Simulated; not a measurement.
Method: DFT PBE, scalar-relativistic, plane waves, PAW. All cells share a 420 eV cutoff and Γ-centred k meshes spaced at most about 0.3 Å⁻¹ (about 0.25 or finer for metals, 2π included). No spin polarisation in the final relaxations.

All energies are static (0 K, no zero-point motion). All come from trial cells, and lower structures may exist.

Question: Which of these relaxed structures of Si4Sn is the lowest in energy?
A.

```
CELL_PARAMETERS angstrom
-1.72284 1.72284 7.71707
1.72284 -1.72284 7.71707
1.72284 1.72284 -7.71707
ATOMIC_POSITIONS crystal
Si 0.85356 0.85356 0.00000
Si 0.31016 0.31016 0.00000
Si 0.68984 0.68984 0.00000
Si 0.14644 0.14644 0.00000
Sn 0.50000 0.50000 0.00000
```

B.

```
CELL_PARAMETERS angstrom
1.88273 1.08699 7.77596
-1.88273 1.08699 7.77596
0.00000 -2.17399 7.77596
ATOMIC_POSITIONS crystal
Si 0.41724 0.41724 0.41724
Si 0.58276 0.58276 0.58276
Si 0.20389 0.20389 0.20389
Si 0.79611 0.79611 0.79611
Sn 0.00000 0.00000 0.00000
```

C.

```
CELL_PARAMETERS angstrom
3.70183 0.00000 0.00000
-1.85092 3.20588 0.00000
0.00000 0.00000 16.84394
ATOMIC_POSITIONS crystal
Si 0.33333 0.66667 0.85489
Si 0.33333 0.66667 0.03114
Si 0.33333 0.66667 0.20719
Si 0.33333 0.66667 0.46845
Si 0.66667 0.33333 0.96886
Si 0.66667 0.33333 0.14511
Si 0.66667 0.33333 0.53155
Si 0.66667 0.33333 0.79281
Sn 0.33333 0.66667 0.65979
Sn 0.66667 0.33333 0.34021
```

Answer: B. It has space group R-3m (No. 166); the next, C, with space group P-3m1 (No. 164), lies 14 meV/atom higher. Counting Si atoms around Sn (those within 1.25 times the shortest such distance or 1.15 times the sum of covalent radii; the shortest distance is added where it is long for a bond), the lowest has Sn 6 and the next has Sn 8 from 3.0 Å. Even the lowest lies +0.32 eV/atom against the elements.

For metals, differences of a few meV/atom aren't resolved. Weakly bound directions are ill-defined at this level, which has no dispersion term (P-3m1), and this can change margins and order among such cells. Cells relaxed within their symmetry can be saddle points. Some types were kept out of the candidates beforehand, so the set may lack a known form.

Timing: 3 of the runs behind this (PBE cell relaxation; inputs of 5 to 10 atoms) needed 3.7 to 8.8 min of wall time each, on one thread of Intel Xeon Platinum 8259CL (Skylake/Cascade Lake). Launch command: `dft run input.yaml --threads 1 --pin off --max-ram 2560MiB --backend cpu --events-out ev --progress --plain --runs-dir out`. The hosts were shared with other jobs. The program was a development build.
